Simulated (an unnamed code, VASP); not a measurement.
## ZrO2: VASP beside the unnamed code

```xyz
3
Lattice="0.1370 2.5926 2.5926 2.5926 0.1370 2.5926 2.5926 2.5926 0.1370" Properties=species:S:1:pos:R:3 pbc="T T T"
Zr    0.0000    0.0000    0.0000
O     1.3145    1.3145    1.3145
O     4.0077    4.0077    4.0077
```

Change from the starting cell: epitaxial_111 strain -3.5%.

Alike in both runs: task single point; functional r2SCAN; k mesh 8 × 8 × 8; no spin polarisation.

|  | VASP | unnamed code |
| --- | --- | --- |
| version | VASP 6.6.1 | unnamed code |
| potentials or method | VASP PAW PBE potentials, release 64 (Zr_sv, O) | plane waves, PAW |
| plane-wave cutoff (eV) | 520 | 500 |
| occupations | gaussian, width 0.01 eV | fixed |
| valence electrons in the cell | 24 | 24 |

```csv
,VASP,unnamed code,unnamed code less VASP
gap on the k mesh at the Fermi level (eV),3.99,4.00,+0.016
pressure (GPa),8.5,8.1,-0.47
largest component of the traceless stress (GPa),4.10,3.99,-0.114
rms of the force components (eV/Å),0.007,0.000,-0.0066
```

Atom by atom the forces differ by 0.007 eV/Å (rms over components).

Caveats: the PAW data sets were made with another functional, which shifts forces and pressure a little (VASP). A k mesh can miss the band edges.

Cost of the runs:

- unnamed code: 1.3 s of wall time on 4 threads (processor not recorded), started by `dft run input.yaml --threads 4 --pin off --max-ram 3686MiB --backend cpu --events-out ev --progress --plain --runs-dir out`.

Each time is that of a single run on a shared host, so it is rough. A time includes anything else that the run computed. The unnamed code was a development build.
